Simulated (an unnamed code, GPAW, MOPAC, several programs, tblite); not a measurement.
# Many methods on one cell: BaFBr (Janus 2H monolayer)

A free-standing Janus 2H monolayer of BaFBr, relaxed with r2SCAN in the unnamed code, was computed with several methods. In-plane lattice: a = 4.224 Å, b = 4.224 Å, γ = 120.0°; thickness between the outer nuclei 3.13 Å. Ba has 3 F at 2.67 Å and 3 Br at 3.18 Å; F has 3 Ba at 2.67 Å and 1 Br at 3.13 Å; Br has 1 F at 3.13 Å and 3 Ba at 3.18 Å. No spin polarisation. The prototype was imposed, so other structures may be more stable.

```
CELL_PARAMETERS angstrom
4.22447 0.00000 0.00000
-2.11223 3.65849 0.00000
0.00000 0.00000 31.23751
ATOMIC_POSITIONS crystal
Ba 0.33333 0.66667 0.29842
F 0.66667 0.33333 0.33308
Br 0.66667 0.33333 0.23285
```
The sheet repeats along a and b alone.

Gaps and times are for a single point on this cell. Times are rough, from shared hosts (Arm Neoverse V2), and each method has its own mesh and cell size. GFN1-xTB (tblite): levels, charges or heat of formation failed a check of plausibility, so no values are given. PM6 (MOPAC), PM7 (MOPAC), GFN1-xTB (tblite), GFN2-xTB (tblite) treat a cluster of cells at its zone centre, which samples few k points: where these miss a band edge, the gap comes out too large for that reason alone. Gaps from k meshes are read at a limited set of points (mesh, symmetry points, PBE's band edges), so each method's own least gap may be somewhat smaller. xTB and the PM methods were fitted mostly to molecules, and can miss a solid's gap by electronvolts. Minimal bases can be far off for gaps. GLLB-SC's gap includes the derivative discontinuity. d marks a direct gap, i an indirect one (no mark: not told apart).

```tsv
method	kind	gap (eV)	atoms computed	processor time
PM7 (MOPAC)	semi-empirical	6.13	27	–
GFN1-xTB (tblite)	tight binding	–	27	–
PM6 (MOPAC)	semi-empirical	3.42	27	–
GFN2-xTB (tblite)	tight binding	2.66	27	–
light PBE (260 eV and a coarse mesh)	light plane-wave	3.90 d	3	4.5 s
PBE/single zeta (GPAW)	small basis	4.06 i	3	–
PBE	semilocal	3.90 d	3	24 s
r2SCAN	semilocal	4.38 d	3	53 s
GLLB-SC (GPAW)	model potential	7.86	3	–
```

Against r2SCAN (4.38 eV) and with closed or daggered gaps left aside, the nearest gap at the points sampled is that of PBE/single zeta (GPAW) (-0.32 eV) and the farthest that of GLLB-SC (GPAW) (+3.48 eV). r2SCAN is only a yardstick of convenience: semilocal gaps usually lie below measured ones, which GLLB-SC and hybrids aim to mend.

Spin-orbit coupling is left out.
